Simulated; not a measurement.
## CdF2 monolayer (1T) under biaxial strain in the plane of the sheet

Aim: how do the optical modes of CdF2 monolayer (1T) shift and split under this strain?

Program: an electronic-structure code. Level of theory: DFT PBE, scalar-relativistic, plane waves, PAW; PAW set soft_1. Results are calculated unless marked as measured.

Report form: the programs' logs are mostly left out.

### Step 1. The structure

The cell holds 3 atoms: 1 Cd and 2 F. Cell: a = 3.350 Å, b = 3.350 Å, c = 27.600 Å, α = 90.0°, β = 90.0°, γ = 120.0°. Vacuum lies along c. The height across the vacuum is the one that the program set for its solve, not the one typed.

### Step 2. A rough relaxation first

A rough relaxation comes first, because large forces or stress need no tight tolerances yet. The program lengthens the typed cell of 20.0 Å along the normal to 27.6 Å, as its cut-off of the electrostatics needs, and moves no atom.

Input file input.yaml:

```yaml
crystal:
  lattice:
    - [3.35, 0.0, 0.0]
    - [-1.675, 2.90119, 0.0]
    - [0.0, 0.0, 20.0]
  atoms:
    - { symbol: Cd, position: [0.0, 0.0, 0.5] }
    - { symbol: F, position: [0.333333, 0.666667, 0.5475] }
    - { symbol: F, position: [0.666667, 0.333333, 0.4525] }
  periodic: [true, true, false]
kpoints:
  mp_grid: { grid: [9, 9, 1] }
hamiltonian:
  xc: pbe
  pseudopotentials: { kind: paw, paw: { folder: soft_1 } }
scf:
  occupations: { method: gaussian, width: 0.1 }
output:
  forces: true
  stress: true
  eigenvalues: true
relax:
  adjacent_minimum: "off"
  f_tol: 0.05
  max_steps: 80
  cell: { stress_2d_tol: 0.02 }
```

Run with:

```
$ dft run input.yaml --threads 4 --pin off --max-ram 16384MiB --backend cpu --events-out ev --progress --plain --runs-dir out
```

Elapsed: 8.9 s, on 4 threads of Arm Neoverse V2, shared host; peak memory 0.56 GiB; 32 s of CPU time.

Relaxation path:

| step | energy less that of the first step (eV) | largest force component (eV/Å) | volume (Å³) |
| --- | --- | --- | --- |
| 1 | 0.0000 | 1.3893 | 268.24 |
| 2 | -0.3284 | 0.2589 | 284.87 |
| 3 | -0.3562 | 0.0408 | 293.77 |
| 4 | -0.3571 | 0.0115 | 297.94 |
| 5* | -0.3793 | 0.0132 | 297.94 |
| 6 | -0.3799 | 0.0006 | 301.12 |
| 7 | -0.3798 | 0.0001 | 301.75 |
| 8* | -0.3812 | 0.0002 | 301.75 |

Relaxation steps marked * repeat the geometry before them on a plane-wave basis chosen anew for their cell, so energy and pressure can jump there.

The run keeps the 12 symmetry operations that it works with, so distortions that break them were not tested.

| cell as run | before | after | change |
| --- | --- | --- | --- |
| a (Å) | 3.350 | 3.553 | +6.1 % |
| b (Å) | 3.350 | 3.553 | +6.1 % |

The atoms that moved most (Å, along periodic axes as changes of fractional coordinates times the final cell, across vacuum about the mean position):

| atom | dx | dy | dz | length |
| --- | --- | --- | --- | --- |
| F2 | 0.000 | 0.000 | 0.045 | 0.045 |
| F3 | 0.000 | 0.000 | -0.045 | 0.045 |

The relaxed structure:

```xyz
3
Lattice="3.5530 0.0000 0.0000 -1.7765 3.0770 0.0000 0.0000 0.0000 27.6000" Properties=species:S:1:pos:R:3
Cd    0.0000    0.0000   10.0000
F     0.0000    2.0514   10.9946
F     1.7765    1.0257    9.0054
```

This step gave:

```
gap on the k-mesh : 3.869 eV
area per atom     : 3.644 Å²
```

The relaxation ends with a largest force component of 1.8e-4 eV/Å.

### Step 3. Relaxation

Harmonic phonons are second derivatives at a point where the forces vanish, and they are wanted at zero stress, so atoms and cell are relaxed first.

Input file input.yaml:

```yaml
crystal:
  lattice:
    - [3.5530449904, 0.0, 0.0]
    - [-1.7765224952, 3.0770272225, 0.0]
    - [0.0, 0.0, 27.6]
  atoms:
    - { symbol: Cd, position: [0.0, 0.0, 0.3623188406] }
    - { symbol: F, position: [0.3333333333, 0.6666666667, 0.398354684] }
    - { symbol: F, position: [0.6666666667, 0.3333333333, 0.3262829971] }
  periodic: [true, true, false]
kpoints:
  mp_grid: { grid: [9, 9, 1] }
hamiltonian:
  xc: pbe
  pseudopotentials: { kind: paw, paw: { folder: soft_1 } }
scf:
  occupations: { method: gaussian, width: 0.02 }
output:
  forces: true
  stress: true
  eigenvalues: true
  write_density: true
  write_potential: true
  elf: true
  volumetric_format: npy
relax:
  adjacent_minimum: "off"
  f_tol: 0.005
  max_steps: 80
  cell: { stress_2d_tol: 0.02 }
```

Elapsed: 2.9 s, on 4 threads; peak memory 0.57 GiB; 10 s of CPU time.

Little changed from the start: no atom moved by 0.005 Å and no cell edge by 0.1 %.

ELF in the ac plane at fractional y = 0.000, with atoms of Cd within 0.2 Å of it. It is the smooth field of the valence electrons, not physical close to the nuclei.

Values, 24 rows by 14 columns, each cell a mean:
```
0.00 0.00 0.00 0.00 0.00 0.00 0.00 0.00 0.00 0.00 0.00 0.00 0.00 0.00
0.00 0.00 0.00 0.00 0.00 0.00 0.00 0.00 0.00 0.00 0.00 0.00 0.00 0.00
0.00 0.00 0.00 0.00 0.00 0.00 0.00 0.00 0.00 0.00 0.00 0.00 0.00 0.00
0.00 0.00 0.00 0.00 0.00 0.00 0.00 0.00 0.00 0.00 0.00 0.00 0.00 0.00
0.00 0.00 0.00 0.00 0.00 0.00 0.00 0.00 0.00 0.00 0.00 0.00 0.00 0.00
0.00 0.00 0.00 0.00 0.00 0.00 0.00 0.00 0.00 0.00 0.00 0.00 0.00 0.00
0.00 0.00 0.00 0.00 0.00 0.00 0.00 0.00 0.00 0.00 0.00 0.00 0.00 0.00
0.00 0.00 0.00 0.00 0.00 0.00 0.00 0.00 0.00 0.00 0.00 0.00 0.00 0.00
0.00 0.00 0.00 0.00 0.00 0.00 0.00 0.00 0.00 0.00 0.00 0.00 0.00 0.00
0.00 0.00 0.00 0.00 0.00 0.00 0.00 0.00 0.00 0.00 0.00 0.00 0.00 0.00
0.00 0.00 0.00 0.00 0.00 0.00 0.00 0.00 0.00 0.00 0.00 0.00 0.00 0.00
0.00 0.00 0.00 0.00 0.00 0.00 0.00 0.00 0.00 0.00 0.00 0.00 0.00 0.00
0.00 0.00 0.00 0.00 0.00 0.00 0.01 0.01 0.01 0.00 0.00 0.00 0.00 0.00
0.02 0.02 0.02 0.02 0.05 0.11 0.17 0.19 0.16 0.10 0.04 0.02 0.02 0.02
0.37 0.32 0.24 0.15 0.10 0.16 0.27 0.32 0.25 0.14 0.10 0.17 0.26 0.34
0.70 0.60 0.42 0.26 0.13 0.09 0.13 0.15 0.12 0.09 0.15 0.30 0.45 0.63
0.10 0.08 0.06 0.05 0.09 0.19 0.30 0.34 0.29 0.17 0.07 0.05 0.07 0.09
0.00 0.00 0.00 0.01 0.01 0.03 0.04 0.04 0.04 0.02 0.01 0.00 0.00 0.00
0.00 0.00 0.00 0.00 0.00 0.00 0.00 0.00 0.00 0.00 0.00 0.00 0.00 0.00
0.00 0.00 0.00 0.00 0.00 0.00 0.00 0.00 0.00 0.00 0.00 0.00 0.00 0.00
0.00 0.00 0.00 0.00 0.00 0.00 0.00 0.00 0.00 0.00 0.00 0.00 0.00 0.00
0.00 0.00 0.00 0.00 0.00 0.00 0.00 0.00 0.00 0.00 0.00 0.00 0.00 0.00
0.00 0.00 0.00 0.00 0.00 0.00 0.00 0.00 0.00 0.00 0.00 0.00 0.00 0.00
0.00 0.00 0.00 0.00 0.00 0.00 0.00 0.00 0.00 0.00 0.00 0.00 0.00 0.00
```
Columns run along a (3.6 Å), rows up along c (27.6 Å). Atoms in or near the plane, at fractional coordinates: Cd at (0.00, 0.36).

Electrostatic potential energy in the ac plane at fractional y = 0.000, with atoms of Cd within 0.2 Å of it. With pseudopotentials it is smooth inside the atoms' cores, unlike the true potential.

Ten even steps from '_' (-18 eV) to '@' (0 eV), each cell a mean:
```
@@@@@@@@@@@@@@@@@@@@@@@@@@@@
@@@@@@@@@@@@@@@@@@@@@@@@@@@@
@@@@@@@@@@@@@@@@@@@@@@@@@@@@
@@@@@@@@@@@@@@@@@@@@@@@@@@@@
@@@@@@@@@@@@@@@@@@@@@@@@@@@@
@@@@@@@@@@@@@@@@@@@@@@@@@@@@
@@@@@@@@@@@@@@@@@@@@@@@@@@@@
@@@@@@@@@@@@@@@@@@@@@@@@@@@@
@@@@@@@@@@@@@@@@@@@@@@@@@@@@
@@@@@@@@@@@@@@@@@@@@@@@@@@@@
@@@@@@@@@@@@@@@@@@@@@@@@@@@@
@@@@@@@@@@@@@@@@@@@@@@@@@@@@
@@@@@@@@@@@@@@@@@@@@@@@@@@@@
%%%%@@@@@@@@@@@@@@@@@@@@@@%%
....::--**##%%%%%%##++--::..
________--**%%%%##**::______
****##%%%%@@@@@@@@@@%%%%##**
@@@@@@@@@@@@@@@@@@@@@@@@@@@@
@@@@@@@@@@@@@@@@@@@@@@@@@@@@
@@@@@@@@@@@@@@@@@@@@@@@@@@@@
@@@@@@@@@@@@@@@@@@@@@@@@@@@@
@@@@@@@@@@@@@@@@@@@@@@@@@@@@
@@@@@@@@@@@@@@@@@@@@@@@@@@@@
@@@@@@@@@@@@@@@@@@@@@@@@@@@@
```
Columns run along a (3.6 Å; values clipped at the 3rd and 97th percentile), rows up along c (27.6 Å). Atoms in or near the plane, at fractional coordinates: Cd at (0.00, 0.36).

Valence density in the ac plane at fractional y = 0.000, with atoms of Cd within 0.2 Å of it. It is the smooth field of the valence electrons, not physical close to the nuclei.

Ten steps, logarithmic in the rise over the least value, from '_' (0 e/Å³) to '@' (15 e/Å³), each cell a mean:
```
____________________________
____________________________
____________________________
____________________________
____________________________
____________________________
____________________________
____________________________
____________________________
____________________________
____________________________
____________________________
____________________________
____________________________
##**++--............::--++##
@@@@##++::..........--++%%@@
....________......______....
____________________________
____________________________
____________________________
____________________________
____________________________
____________________________
____________________________
```
Columns run along a (3.6 Å), rows up along c (27.6 Å). Atoms in or near the plane, at fractional coordinates: Cd at (0.00, 0.36).

### Step 4. Tight relaxation

Phonons need small forces and stress, so the relaxation is finished with tight tolerances on 9×9×1 k points.

Changes to input.yaml since step 3:

```diff
@@ -16,3 +16,3 @@
 scf:
-  occupations: { method: gaussian, width: 0.02 }
+  occupations: { method: fixed }
 output:
@@ -27,4 +27,4 @@
   adjacent_minimum: "off"
-  f_tol: 0.005
-  max_steps: 80
-  cell: { stress_2d_tol: 0.02 }
+  f_tol: 0.001
+  max_steps: 60
+  cell: { stress_2d_tol: 0.002 }
```

The job ended after 4.8 s (4 threads; peak memory 0.57 GiB).

Little changed from the start: no atom moved by 0.005 Å and no cell edge by 0.1 %.

Numbers from this step:

* area per atom: 3.646 Å²

ELF in the ac plane at fractional y = 0.333, with atoms of F within 0.2 Å of it. It is the smooth field of the valence electrons, not physical close to the nuclei.

Values, 24 rows by 14 columns, each cell a mean:
```
0.00 0.00 0.00 0.00 0.00 0.00 0.00 0.00 0.00 0.00 0.00 0.00 0.00 0.00
0.00 0.00 0.00 0.00 0.00 0.00 0.00 0.00 0.00 0.00 0.00 0.00 0.00 0.00
0.00 0.00 0.00 0.00 0.00 0.00 0.00 0.00 0.00 0.00 0.00 0.00 0.00 0.00
0.00 0.00 0.00 0.00 0.00 0.00 0.00 0.00 0.00 0.00 0.00 0.00 0.00 0.00
0.00 0.00 0.00 0.00 0.00 0.00 0.00 0.00 0.00 0.00 0.00 0.00 0.00 0.00
0.00 0.00 0.00 0.00 0.00 0.00 0.00 0.00 0.00 0.00 0.00 0.00 0.00 0.00
0.00 0.00 0.00 0.00 0.00 0.00 0.00 0.00 0.00 0.00 0.00 0.00 0.00 0.00
0.00 0.00 0.00 0.00 0.00 0.00 0.00 0.00 0.00 0.00 0.00 0.00 0.00 0.00
0.00 0.00 0.00 0.00 0.00 0.00 0.00 0.00 0.00 0.00 0.00 0.00 0.00 0.00
0.00 0.00 0.00 0.00 0.00 0.00 0.00 0.00 0.00 0.00 0.00 0.00 0.00 0.00
0.00 0.00 0.00 0.00 0.00 0.00 0.00 0.00 0.00 0.00 0.00 0.00 0.00 0.00
0.00 0.00 0.00 0.00 0.00 0.00 0.00 0.00 0.00 0.00 0.00 0.00 0.00 0.00
0.00 0.01 0.01 0.01 0.00 0.00 0.00 0.00 0.00 0.00 0.00 0.00 0.00 0.00
0.09 0.13 0.15 0.15 0.11 0.06 0.03 0.01 0.00 0.00 0.00 0.01 0.02 0.04
0.12 0.16 0.18 0.17 0.13 0.09 0.05 0.03 0.02 0.03 0.03 0.03 0.04 0.07
0.09 0.12 0.14 0.13 0.10 0.11 0.26 0.49 0.59 0.60 0.60 0.54 0.37 0.17
0.11 0.04 0.02 0.03 0.07 0.25 0.53 0.71 0.73 0.70 0.71 0.73 0.63 0.40
0.02 0.00 0.00 0.00 0.01 0.03 0.07 0.13 0.16 0.18 0.17 0.14 0.10 0.05
0.00 0.00 0.00 0.00 0.00 0.00 0.00 0.00 0.00 0.00 0.00 0.00 0.00 0.00
0.00 0.00 0.00 0.00 0.00 0.00 0.00 0.00 0.00 0.00 0.00 0.00 0.00 0.00
0.00 0.00 0.00 0.00 0.00 0.00 0.00 0.00 0.00 0.00 0.00 0.00 0.00 0.00
0.00 0.00 0.00 0.00 0.00 0.00 0.00 0.00 0.00 0.00 0.00 0.00 0.00 0.00
0.00 0.00 0.00 0.00 0.00 0.00 0.00 0.00 0.00 0.00 0.00 0.00 0.00 0.00
0.00 0.00 0.00 0.00 0.00 0.00 0.00 0.00 0.00 0.00 0.00 0.00 0.00 0.00
```
Columns run along a (3.6 Å), rows up along c (27.6 Å). Atoms in or near the plane, at fractional coordinates: F at (0.67, 0.33).

Valence density in the ac plane at fractional y = 0.333, with atoms of F within 0.2 Å of it. It is the smooth field of the valence electrons, not physical close to the nuclei.

Ten steps, logarithmic in the rise over the least value, from '0' (0.00 × 1e0 e/Å³) to '9' (5.71 × 1e0 e/Å³), each cell a mean:
```
00000000000000
00000000000000
00000000000000
00000000000000
00000000000000
00000000000000
00000000000000
00000000000000
00000000000000
00000000000000
00000000000000
00000000000000
00000000000000
01110000000000
23333211000112
33333336788643
11001246999753
00000000000000
00000000000000
00000000000000
00000000000000
00000000000000
00000000000000
00000000000000
```
Columns run along a (3.6 Å), rows up along c (27.6 Å). Atoms in or near the plane, at fractional coordinates: F at (0.67, 0.33).

Electrostatic potential energy in the ac plane at fractional y = 0.333, with atoms of F within 0.2 Å of it. With pseudopotentials it is smooth inside the atoms' cores, unlike the true potential.

Ten even steps from '_' (-7.7 eV) to '@' (0.1 eV), each cell a mean:
```
@@@@@@@@@@@@@@@@@@@@@@@@@@@@
@@@@@@@@@@@@@@@@@@@@@@@@@@@@
@@@@@@@@@@@@@@@@@@@@@@@@@@@@
@@@@@@@@@@@@@@@@@@@@@@@@@@@@
@@@@@@@@@@@@@@@@@@@@@@@@@@@@
@@@@@@@@@@@@@@@@@@@@@@@@@@@@
@@@@@@@@@@@@@@@@@@@@@@@@@@@@
@@@@@@@@@@@@@@@@@@@@@@@@@@@@
@@@@@@@@@@@@@@@@@@@@@@@@@@@@
@@@@@@@@@@@@@@@@@@@@@@@@@@@@
@@@@@@@@@@@@@@@@@@@@@@@@@@@@
@@@@@@@@@@@@@@@@@@@@@@@@@@@@
@@@@@@@@@@@@@@@@@@@@@@@@@@@@
@@@@@@@@@@@@@@@@@@@@@@@@@@@@
==--::::--++++##########**++
..________::==--::::::::----
##########%%##--::::::--++##
@@@@@@@@@@@@@@@@@@@@@@@@@@@@
@@@@@@@@@@@@@@@@@@@@@@@@@@@@
@@@@@@@@@@@@@@@@@@@@@@@@@@@@
@@@@@@@@@@@@@@@@@@@@@@@@@@@@
@@@@@@@@@@@@@@@@@@@@@@@@@@@@
@@@@@@@@@@@@@@@@@@@@@@@@@@@@
@@@@@@@@@@@@@@@@@@@@@@@@@@@@
```
Columns run along a (3.6 Å; values clipped at the 3rd and 97th percentile), rows up along c (27.6 Å). Atoms in or near the plane, at fractional coordinates: F at (0.67, 0.33).

The largest force component left is 0.20 meV/Å, within the tolerances set.

### Step 5. Zone-centre response at rest

The force constants come from the linear response of the density to a displacement.

The modes at rest are the reference of the series.

input.yaml, the sections that differ from step 4:

```yaml
crystal:
  lattice:
    - [3.5537328323, 0.0, 0.0]
    - [-1.7768664162, 3.0776229111, 0.0]
    - [0.0, 0.0, 27.6]
  atoms:
    - { symbol: Cd, position: [0.0, 0.0, 0.3623188406] }
    - { symbol: F, position: [0.3333333333, 0.6666666667, 0.3983411346] }
    - { symbol: F, position: [0.6666666667, 0.3333333333, 0.3262965465] }
  periodic: [true, true, false]
output:
  eigenvalues: true
phonons:
  method: dfpt
# kpoints, hamiltonian, scf: as in step 4
# relax: removed
```

The job ended after 21 s (4 threads; peak memory 0.93 GiB).

Numbers from this step:

```yaml
sum_rule_residual_before_enforcement: 1.36e-4 eV/Å²
point_group: -3m
highest_optical_mode_at_the_zone_centre_no_lo_to_term: 303.8 cm⁻¹
lowest_optical_zone_centre_mode: 228.3 cm⁻¹
```

Without the LO-TO term. Patterns of degenerate modes are one choice out of their space. Modes at Γ, with each element's share of the kinetic energy:

| mode | frequency (cm⁻¹) | symmetry | Cd % | F % |
| --- | --- | --- | --- | --- |
| 1 | 0.0 | acoustic | 75 | 25 |
| 2 | 0.0 | acoustic | 75 | 25 |
| 3 | 0.0 | acoustic | 75 | 25 |
| 4 | 228.3 | Eg | 0 | 100 |
| 5 | 228.3 | Eg | 0 | 100 |
| 6 | 252.5 | Eu | 25 | 75 |
| 7 | 252.5 | Eu | 25 | 75 |
| 8 | 287.1 | A1g | 0 | 100 |
| 9 | 303.8 | A2u | 25 | 75 |

Displacements in mode 4 (228.3 cm⁻¹), the largest set to 1:
```
Cd1  0.00  0.00  0.00
F2   0.02  1.00  0.00
F3  -0.02 -1.00  0.00
```

Displacements in mode 6 (252.5 cm⁻¹), the largest set to 1:
```
Cd1 -0.34 -0.26  0.00
F2   1.00  0.78  0.00
F3   1.00  0.78  0.00
```

Before it was imposed, the acoustic sum rule was missed by 1.4e-4 eV/Å². Small misses are needed for a sound result but don't prove that mesh and cutoff are converged. The lowest optical mode is real, 228 cm⁻¹.

### Step 6. A member of the series: biaxial strain of +5 % in the plane of the sheet

The cell takes a biaxial strain of +5 % in the plane of the sheet. The cell is held, and the atoms relax in it.

input.yaml, the sections that differ from step 5:

```yaml
crystal:
  lattice:
    - [3.7314194739, 0.0, 0.0]
    - [-1.865709737, 3.2315040566, 0.0]
    - [0.0, 0.0, 27.6]
  atoms:
    - { symbol: Cd, position: [0.0, 0.0, 0.3623188406] }
    - { symbol: F, position: [0.3333333333, 0.6666666667, 0.3951449854] }
    - { symbol: F, position: [0.6666666667, 0.3333333333, 0.3294926958] }
  periodic: [true, true, false]
output:
  forces: true
  stress: true
  eigenvalues: true
relax:
  adjacent_minimum: "off"
  f_tol: 0.001
  max_steps: 60
# kpoints, hamiltonian, scf: as in step 5
# phonons: removed
```

Elapsed: 4.9 s, on 4 threads; peak memory 0.58 GiB; 18 s of CPU time.

Step by step:

| step | energy less that of the first step (eV) | largest force component (eV/Å) |
| --- | --- | --- |
| 1 | 0.0000 | 0.0982 |
| 2 | -0.0020 | 0.0217 |
| 3 | -0.0021 | 0.0002 |
| 4 | -0.0021 | 0.0003 |

The run keeps the 12 symmetry operations that it works with, so distortions that break them were not tested.

The atoms that moved most (Å):

| atom | dx | dy | dz | length |
| --- | --- | --- | --- | --- |
| F2 | 0.000 | 0.000 | -0.021 | 0.021 |
| F3 | 0.000 | 0.000 | 0.021 | 0.021 |

The relaxed structure:

```cif
data_structure
_symmetry_space_group_name_H-M 'P 1'
_symmetry_Int_Tables_number 1
_cell_length_a 3.7314
_cell_length_b 3.7314
_cell_length_c 27.6000
_cell_angle_alpha 90.000
_cell_angle_beta 90.000
_cell_angle_gamma 120.000
_cell_volume 332.80
loop_
_atom_site_label
_atom_site_type_symbol
_atom_site_fract_x
_atom_site_fract_y
_atom_site_fract_z
_atom_site_occupancy
Cd1 Cd 0.00000 0.00000 0.36232 1
F2 F 0.33333 0.66667 0.39438 1
F3 F 0.66667 0.33333 0.33026 1
```

Numbers from this step:

```
gap on the k-mesh : 3.622 eV
area per atom     : 4.019 Å²
```

The largest force component left is 0.27 meV/Å.

### Step 7. Zone-centre modes of the member: biaxial strain of +5 % in the plane of the sheet

The zone-centre modes follow for biaxial strain of +5 % in the plane of the sheet.

input.yaml, the sections that differ from step 6:

```yaml
crystal:
  lattice:
    - [3.7314194739, 0.0, 0.0]
    - [-1.865709737, 3.2315040566, 0.0]
    - [0.0, 0.0, 27.6]
  atoms:
    - { symbol: Cd, position: [0.0, 0.0, 0.3623188406] }
    - { symbol: F, position: [0.3333333333, 0.6666666667, 0.3943764005] }
    - { symbol: F, position: [0.6666666667, 0.3333333333, 0.3302612807] }
  periodic: [true, true, false]
output:
  eigenvalues: true
phonons:
  method: dfpt
# kpoints, hamiltonian, scf: as in step 6
# relax: removed
```

The job ended after 28 s (4 threads; peak memory 1 GiB; 1.7 min of CPU time).

This step gave:

- sum-rule residual before enforcement: 1.84e-4 eV/Å²
- highest optical mode at the zone centre (no LO-TO term): 269.8 cm⁻¹
- lowest optical zone-centre mode: 209.7 cm⁻¹

Without the LO-TO term. Patterns of degenerate modes are one choice out of their space. Modes at Γ, with each element's share of the kinetic energy:

| mode | frequency (cm⁻¹) | symmetry | Cd % | F % |
| --- | --- | --- | --- | --- |
| 1 | 0.0 | acoustic | 75 | 25 |
| 2 | 0.0 | acoustic | 75 | 25 |
| 3 | 0.0 | acoustic | 75 | 25 |
| 4 | 209.7 | Eu | 25 | 75 |
| 5 | 209.7 | Eu | 25 | 75 |
| 6 | 218.9 | Eg | 0 | 100 |
| 7 | 218.9 | Eg | 0 | 100 |
| 8 | 258.1 | A1g | 0 | 100 |
| 9 | 269.8 | A2u | 25 | 75 |

The lowest optical mode is real, 210 cm⁻¹, and the highest lies at 269.8 cm⁻¹.

For the highest optical mode at the zone centre (no LO-TO term), step 5 gave 304 cm⁻¹; this run, with strain 5 %, gives 270 cm⁻¹ (-11 %).

(Part 1 of 2 ends here.)

[Logs are printed without paths, hosts, clocks, repeated set-up lines and the standing remarks that a program may print on its own settings, such as how far it seeks lower states.]

[Hosts, paths, dates, database ids (printed as entryN), source tags and the programs' standing remarks are cut or masked in the printed files.]
